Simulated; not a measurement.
## Relativistic treatment of CsCl

```
Cs Cl
1.0
     0.00000    3.53692    3.53692
     3.53692    0.00000    3.53692
     3.53692    3.53692    0.00000
Cs Cl
1 1
Direct
  0.00000 0.00000 0.00000
  0.50000 0.50000 0.50000
```

Atoms are numbered in the order listed.

The conventional cell has a = 7.074 Å, b = 7.074 Å, c = 7.074 Å, α = 90.00°, β = 90.00°, γ = 90.00°. Cs (atom 1) has 6 Cl at 3.54 Å as nearest neighbours. Cl (atom 2) is surrounded by 6 Cs at 3.54 Å.

The cell was built from the rocksalt type and relaxed in the same program, and has space group Fm-3m; it needn't be a known or the stable phase.

One fixed cell is solved with PBE by all-electron LAPW under different relativistic treatments. Pressure is positive in compression.

Sampling and basis: a Γ-centred 12×12×12 k mesh, Fermi–Dirac smearing of 0.05 eV, basis error target 0.5 meV/atom, no spin polarisation.

```tsv
setting	P (GPa)	gap over the k mesh and a high-symmetry path (eV)	lowest level at Γ above −25 eV, from the valence-band top or, without a gap, the Fermi level (eV)
scalar-relativistic	0.02	?	-18.99
non-relativistic	?	5.18	-16.92
with spin–orbit coupling	0.01	4.77	-19.03
```

Task: Fill in "gap over the k mesh and a high-symmetry path (eV)" for the row "scalar-relativistic".

Result: 4.84.

Task: What belongs in the row "non-relativistic", column "P (GPa)"?

Result: 0.18.

Run times: 3 timed runs behind this (inputs of 2 atoms) needed 15 s to 2.2 min of wall time each, on one thread (processor not recorded). The program was a development build.
